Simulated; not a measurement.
Method: DFT PBE, scalar-relativistic, plane waves, PAW. Cutoff 420 eV, Γ-centred meshes of about 0.25 Å⁻¹ or finer for metals and 0.3 Å⁻¹ for insulators (2π included), Gaussian smearing. No spin polarisation.

All energies are static (0 K, no zero-point motion).

Two relaxed structures of Ta₄In₃:

A.

```
CELL_PARAMETERS angstrom
5.47022 0.00000 0.00000
-2.73511 4.73735 0.00000
0.00000 0.00000 5.27294
ATOMIC_POSITIONS crystal
Ta 0.00000 0.00000 0.73539
Ta 0.00000 0.00000 0.26461
Ta 0.33333 0.66667 0.50000
Ta 0.66667 0.33333 0.50000
In 0.50000 0.00000 0.00000
In 0.50000 0.50000 0.00000
In 0.00000 0.50000 0.00000
```

B.

```
CELL_PARAMETERS angstrom
-1.63248 1.63248 14.33553
1.63248 -1.63248 14.33553
1.63248 1.63248 -14.33553
ATOMIC_POSITIONS crystal
Ta 0.83659 0.83659 0.00000
Ta 0.27829 0.27829 0.00000
Ta 0.16341 0.16341 0.00000
Ta 0.72171 0.72171 0.00000
In 0.59396 0.59396 0.00000
In 0.40604 0.40604 0.00000
In 0.00000 0.00000 0.00000
```

Task: Which form is favoured at zero pressure, and by what margin per atom?

Result: B is lower, by 259 meV/atom. A has space group P6/mmm (No. 191), 19.5 Å³/atom and no gap on its mesh; B has space group I4/mmm (No. 139), 21.8 Å³/atom and no gap. Counting all near atoms (those within 1.25 times the shortest distance at each site; a plus sign parts nearer from farther groups; a slash parts the counts of unlike sites), A has Ta 1+1+6/15, In 4+8 and B has Ta 13/8+5, In 12/13. The lower one is the more open, so pressure narrows the difference. Even the lower one lies +0.15 eV/atom against the reference forms of the elements (uncorrected), so neither is stable at this level. In A, Ta on a site of symmetry 6mm has 1 Ta at 2.48 Å, 1 Ta at 2.79 Å, 6 In at 3.07 Å and 6 Ta at 3.39 Å; around Ta on a site of symmetry -6m2 lie 6 In at 3.07 Å, 3 Ta at 3.16 Å and 6 Ta at 3.39 Å; around In lie 4 In at 2.74 Å and 8 Ta at 3.07 Å. In B, Ta on its first site is surrounded by 4 Ta at 2.85 Å, 4 In at 3.05 Å and 5 Ta at 3.26–3.29 Å; Ta on its second site has 8 Ta at 2.82–2.85 Å, 5 Ta at 3.26–3.29 Å and 1 In at 3.66 Å; In on a site of symmetry 4mm is surrounded by 4 Ta at 3.05 Å, 4 In at 3.26 Å, 4 In at 3.55 Å and 1 Ta at 3.66 Å; 1 more site not described. Both come from trial cells of a structure search.

Spin–orbit coupling, which can matter for Ta, is left out. Cells relaxed within their symmetry can be saddle points.

Run times: of two of the runs behind this (PBE cell relaxation; inputs of 7 atoms), the shorter needed 54 s of wall time and the longer 8.5 min, on one thread of Intel Xeon Platinum 8375C (Ice Lake). Launch command: `dft run input.yaml --threads 1 --pin off --max-ram 2560MiB --backend cpu --events-out ev --progress --plain --runs-dir out`. The hosts were shared, so the times are rough. The program was a development build.
